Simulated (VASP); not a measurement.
# As (C2/m) in VASP: single point with PBE

Aim: the single point of As with PBE.

Everything below comes from runs of VASP 6.6.1. Logs are shortened: lines on timing, memory, paths and dates and some standing lists are left out, and cuts for length are marked.

## 1. The crystal as given

The structure is monoclinic, space group C2/m (No. 12). The conventional cell has a = 6.164 Å, b = 3.473 Å, c = 4.299 Å, α = 90.00°, β = 91.70°, γ = 90.00°. Around As (site symmetry m) lie 5 As at 2.42 to 2.48 Å. As (site symmetry 2/m) has 6 As at 2.42 to 2.46 Å as nearest neighbours.

The cell was built by a generator and needn't be a form met in nature.

## 2. Single point, PBE

Input file INCAR:

```
SYSTEM = As
  PREC = Accurate
  ENCUT = 520
  EDIFF = 1E-7
  ISMEAR = 0
  SIGMA = 0.1
  LREAL = .False.
  LASPH = .True.
  NELM = 100
  ALGO = Fast
  ISIF = 2
  LWAVE = .False.
  LCHARG = .False.
  GGA = PE
  NBANDS = 14
```

Input file KPOINTS:

```
regular mesh
0
Gamma
  6 6 4
  0 0 0
```

Input file POSCAR:

```
As
1.0
    3.0818825500     -1.7365469700      0.0000000000
    3.0818825500      1.7365469700      0.0000000000
   -0.1277496700      0.0000000000      4.2969116000
As
3
Direct
    0.3176870000      0.3176870000      0.6840320200
    0.6823130000      0.6823130000      0.3159679800
    0.0000000000      0.0000000000      0.0000000000
```

Potentials or basis: VASP PAW PBE potentials, release 64 (As).

Run with:

```sh
cat potpaw_PBE.64/As/POTCAR > POTCAR
mpirun -np 1 vasp_std > vasp.out
```

OUTCAR:

```text
SYSTEM = As
   PREC = Accurate
   ENCUT = 520
   EDIFF = 1E-7
   ISMEAR = 0
   LREAL = .False.
   LASPH = .True.
   NELM = 100
   ISIF = 2
   GGA = PE

 ion  position               nearest neighbor table
   1  0.318  0.318  0.684-   3 2.42   3 2.46   3 2.46   2 2.48   2 2.48   2 2.79
   2  0.682  0.682  0.316-   3 2.42   3 2.46   3 2.46   1 2.48   1 2.48   1 2.79
   3  0.000  0.000  0.000-   1 2.42   2 2.42   2 2.46   2 2.46   1 2.46   1 2.46

  LATTYP: Found a base centered monoclinic cell.
 ALAT       =     6.1637651000
 B/A-ratio  =     0.5634695488
 C/A-ratio  =     0.6974325184
 COS(beta)  =    -0.0297174482

  Lattice vectors:

 A1 = (   3.0818825500,  -1.7365469700,   0.0000000000)
 A2 = (   3.0818825500,   1.7365469700,   0.0000000000)
 A3 = (  -0.1277496700,   0.0000000000,   4.2969116000)

Analysis of symmetry for initial positions (statically):
=====================================================================
 Subroutine PRICEL returns:
 Original cell was already a primitive cell.

 Routine SETGRP: Setting up the symmetry group for a
 base centered monoclinic supercell.

 Subroutine GETGRP returns: Found  4 space group operations
 (whereof  4 operations were pure point group operations)
 out of a pool of  4 trial point group operations.

The static configuration has the point symmetry C_2h.

Analysis of symmetry for dynamics (positions and initial velocities):
=====================================================================
 Subroutine PRICEL returns:
 Original cell was already a primitive cell.

 Routine SETGRP: Setting up the symmetry group for a
 base centered monoclinic supercell.

 Subroutine GETGRP returns: Found  4 space group operations
 (whereof  4 operations were pure point group operations)
 out of a pool of  4 trial point group operations.

The dynamic configuration has the point symmetry C_2h.

 Subroutine INISYM returns: Found  4 space group operations
 (whereof  4 operations are pure point group operations),
 and found     1 'primitive' translations

----------------------------------------------------------------------------------------

                                     Primitive cell

  volume of cell :      45.9927

  direct lattice vectors                    reciprocal lattice vectors
     3.081882550 -1.736546970  0.000000000     0.162238499 -0.287927714  0.004823445
     3.081882550  1.736546970  0.000000000     0.162238499  0.287927714  0.004823445
    -0.127749670  0.000000000  4.296911600     0.000000000  0.000000000  0.232725290

  length of vectors
     3.537456068  3.537456068  4.298810216     0.330525286  0.330525286  0.232725290

  position of ions in fractional coordinates (direct lattice)
     0.317687000  0.317687000  0.684032020
     0.682313000  0.682313000  0.315967980
     0.000000000  0.000000000  0.000000000

  ion indices of the primitive-cell ions
   primitive index   ion index
                 1           1
                 2           2
                 3           3

----------------------------------------------------------------------------------------

 KPOINTS: regular mesh

Automatic generation of k-mesh.
 Grid dimensions read from file:
 generate k-points for:    6    6    4

 Generating k-lattice:

  Cartesian coordinates                     Fractional coordinates (reciprocal lattice)
     0.027039750 -0.047987952  0.000803907     0.166666667  0.000000000  0.000000000
     0.027039750  0.047987952  0.000803907     0.000000000  0.166666667  0.000000000
     0.000000000  0.000000000  0.058181323     0.000000000  0.000000000  0.250000000

  Length of vectors
     0.055087548  0.055087548  0.058181323

  Shift w.r.t. Gamma in fractional coordinates (k-lattice)
     0.000000000  0.000000000  0.000000000

 Subroutine IBZKPT returns following result:
 ===========================================

 Found     47 irreducible k-points:

 Following reciprocal coordinates:
            Coordinates               Weight
  0.000000  0.000000  0.000000      1.000000
  0.166667 -0.000000  0.000000      4.000000
  0.333333 -0.000000  0.000000      4.000000
  0.500000 -0.000000  0.000000      2.000000
  0.166667  0.166667  0.000000      2.000000
  0.333333  0.166667  0.000000      4.000000
[... 16 lines left out ...]
 -0.333333  0.166667  0.250000      4.000000
 -0.166667  0.166667  0.250000      4.000000
 [... further k-points ...]
   k-points           NKPTS =     47   k-points in BZ     NKDIM =     47   number of bands    NBANDS=     14
   number of dos      NEDOS =    301   number of ions     NIONS =      3
   total plane-waves  NPLWV =  25088
   dimension x,y,z NGX =    28 NGY =   28 NGZ =   32
   dimension x,y,z NGXF=    56 NGYF=   56 NGZF=   64
   ions per type =               3
   NGX,Y,Z   is equivalent  to a cutoff of  13.16, 13.16, 12.38 a.u.
   NGXF,Y,Z  is equivalent  to a cutoff of  26.32, 26.32, 24.75 a.u.
 SYSTEM =  As
   PREC   = accura    normal or accurate (medium, high low for compatibility)
   ISTART =      0    job   : 0-new  1-cont  2-samecut
   ICHARG =      2    charge: 1-file 2-atom 10-const
   ISPIN  =      1    spin polarized calculation?
   LNONCOLLINEAR =      F non collinear calculations
   LSORBIT =      F    spin-orbit coupling
   LASPH  =      T    aspherical Exc in radial PAW
   ENCUT  =  520.0 eV  38.22 Ry    6.18 a.u.   6.58  6.58  7.99*2*pi/ulx,y,z
   NELM   =    100;   NELMIN=  2; NELMDL= -5     # of ELM steps
   EDIFF  = 0.1E-06   stopping-criterion for ELM
   LREAL  =      F    real-space projection
   EDIFFG = 0.1E-05   stopping-criterion for IOM
   NSW    =      0    number of steps for IOM
   IBRION =     -1    ionic relax: 0-MD 1-quasi-New 2-CG
   NFREE  =      0    steps in history (QN), initial steepest desc. (CG)
   ISIF   =      2    stress and relaxation
   ISYM   =      2    0-nonsym 1-usesym 2-fastsym
   POTIM  = 0.5000    time-step for ionic-motion
   TEBEG  =    0.0;   TEEND  =   0.0 temperature during run
   PSTRESS=    0.0 pullay stress
   NELECT =      15.0000    total number of electrons
   NUPDOWN=      -1.0000    fix difference up-down
   EMIN   =  10.00;   EMAX   =-10.00  energy-range for DOS
   EFERMI =   0.00;   METHOD = LEGACY
   ISMEAR =     0;   SIGMA  =   0.10  broadening in eV -4-tet -1-fermi 0-gaus
   EFERMI_NEDOS =   21; number of points for ismear=-14 and -15
   IALGO  =     68    algorithm
   IMIX   =      4    mixing-type and parameters
     AMIX     =   0.40;   BMIX     =  1.00
     AMIX_MAG =   1.60;   BMIX_MAG =  1.00
  volume/ion in A,a.u.               =      15.33       103.46
  Fermi-wavevector in a.u.,A,eV,Ry     =   1.126875  2.129484 17.277307  1.269846
  Thomas-Fermi vector in A             =   2.263558
   LORBIT       =      0    0 simple, 1 ext, 2 COOP (PROOUT), +10 PAW based schemes
   GGA     = PE    functional components
   LHFCALC =     F    Hartree Fock is set to
   AEXX    =    0.0000 exact exchange contribution
   IVDW    =     0    specifies the selected vdW correction
   LEPSILON=     F    determine dielectric tensor
   LRPA    =     F    only Hartree local field effects (RPA)
 non-spin polarized calculation
 RMM-DIIS sequential band-by-band and
 Gauss-broadening in eV      SIGMA  =   0.10
  energy-cutoff  :      520.00
  volume of cell :       45.99
 maximum number of plane-waves:      1266
 NGX is ok and might be reduce to    28
   NGX = 13   NGY = 13   NGZ = 15

 number of electron      15.0000001 magnetization

 Free energy of the ion-electron system (eV)
  ---------------------------------------------------
  ext. energy  EPLUGINS =         0.00000000
  ---------------------------------------------------
  free energy    TOTEN  =       -11.82655668 eV

  energy without entropy =      -11.81776272  energy(sigma->0) =      -11.82215970

 E-fermi :   9.3726     XC(G=0): -11.5738

 val. band max:        9.3538117028   @ k =  -0.1667   0.1667   0.0000
 cond. band min:       9.3971612299   @ k =  -0.3333   0.0000   0.2500
 fundamental gap:      0.0433495271
 Fermi energy:         9.3725743163

 k-point     1 :       0.0000    0.0000    0.0000
  band No.  band energies     occupation
      1      -8.5036      2.00000
      2      -1.1243      2.00000
      3      -0.6714      2.00000
      4       6.3040      2.00000
      5       6.9452      2.00000
      6       7.2784      2.00000
      7       7.8694      2.00000
      8       9.3433      1.32149
      9       9.9625      0.00000
     10      13.6251      0.00000
     11      14.6284      0.00000
     12      14.7168      0.00000
     13      17.1194      0.00000
     14      17.2517      0.00000

 k-point     2 :       0.1667   -0.0000    0.0000
  band No.  band energies     occupation
      1      -8.0686      2.00000
      2      -0.9415      2.00000
      3      -0.4531      2.00000
      4       3.6107      2.00000
      5       5.1183      2.00000
      6       6.0296      2.00000
      7       9.3477      1.27516
      8      11.4947      0.00000
      9      11.5828      0.00000
     10      12.8377      0.00000
     11      13.2359      0.00000
     12      13.7161      0.00000
     13      14.8644      0.00000
     14      16.2443      0.00000
[... 343 lines left out ...]
      1      -5.0552      2.00000
      2      -3.0794      2.00000
      3      -0.9355      2.00000
      4       0.8904      2.00000
      5       3.1166      2.00000
      6       5.5319      2.00000
      7       6.4641      2.00000
      8      10.4092      0.00000
      9      11.5475      0.00000
     10      12.4547      0.00000
     11      13.1875      0.00000
     12      16.3962      0.00000
     13      17.5391      0.00000
     14      18.9735      0.00000

 k-point    24 :      -0.1667    0.1667    0.2500
  band No.  band energies     occupation
      1      -6.7292      2.00000
      2      -3.0441      2.00000
      3       0.4152      2.00000
      4       2.4180      2.00000
      5       5.1756      2.00000
      6       5.6778      2.00000
      7       6.6084      2.00000
      8       9.2223      1.96645
      9      12.6292      0.00000
     10      13.2224      0.00000
     11      13.4086      0.00000
     12      14.2095      0.00000
     13      16.3356      0.00000
     14      17.6071      0.00000

 [... further k-points ...]

------------------------ aborting loop because EDIFF is reached ----------------------------------------

  FORCE on cell =-STRESS in cart. coord.  units (eV):
  Direction    XX          YY          ZZ          XY          YZ          ZX
  --------------------------------------------------------------------------------------
  -------------------------------------------------------------------------------------
  Total       12.6133250     12.6494923     12.6396513      0.0000000      0.0000000      0.3240511
  in kB      439.3909784    440.6508838    440.3080655      0.0000000      0.0000000     11.2884674
  external PRESSURE =     440.1166426 kB  Pullay stress =       0.0000000 kB

 VOLUME and BASIS-vectors are now :
 -----------------------------------------------------------------------------
  energy-cutoff  :      520.00
  volume of cell :       45.99
      direct lattice vectors                 reciprocal lattice vectors
     3.081882550 -1.736546970  0.000000000     0.162238499 -0.287927714  0.004823445
     3.081882550  1.736546970  0.000000000     0.162238499  0.287927714  0.004823445
    -0.127749670  0.000000000  4.296911600     0.000000000  0.000000000  0.232725290

 POSITION                                       TOTAL-FORCE (eV/Angst)
 -----------------------------------------------------------------------------------
      1.87076      0.00000      2.93923         1.097794     -0.000000     -1.421380
      4.16525      0.00000      1.35769        -1.097794     -0.000000      1.421380
      0.00000      0.00000      0.00000         0.000000      0.000000      0.000000
 -----------------------------------------------------------------------------------
    total drift:                                0.000000     -0.000000      0.000000

  FREE ENERGIE OF THE ION-ELECTRON SYSTEM (eV)
  ---------------------------------------------------
  free  energy   TOTEN  =       -11.8265566840 eV

  energy  without entropy=      -11.8177627191  energy(sigma->0) =      -11.82215970
```

Run time: 17 s. Hardware: 1 thread of Intel Xeon Platinum 8559C (Emerald Rapids), shared host; peak memory 0.16 GiB.

What came out:

| Item | Value |
| --- | --- |
| Free energy | -11.8266 eV |
| Pressure | 44.0 GPa |
| Largest force | 1.796 eV/Å |
| Band gap on the k mesh | none (metal or under the smearing width) |

Forces on the atoms (eV/Å):
```
As   1.098  0.000 -1.421
As  -1.098  0.000  1.421
As   0.000  0.000  0.000
```

Caveat: the k mesh is coarse (spacing up to 0.37 Å⁻¹), so the values aren't converged; the pressure on the cell as given is tens of GPa; forces of over 1 eV/Å show positions far from the minimum, so gaps and moduli don't describe the material at rest.
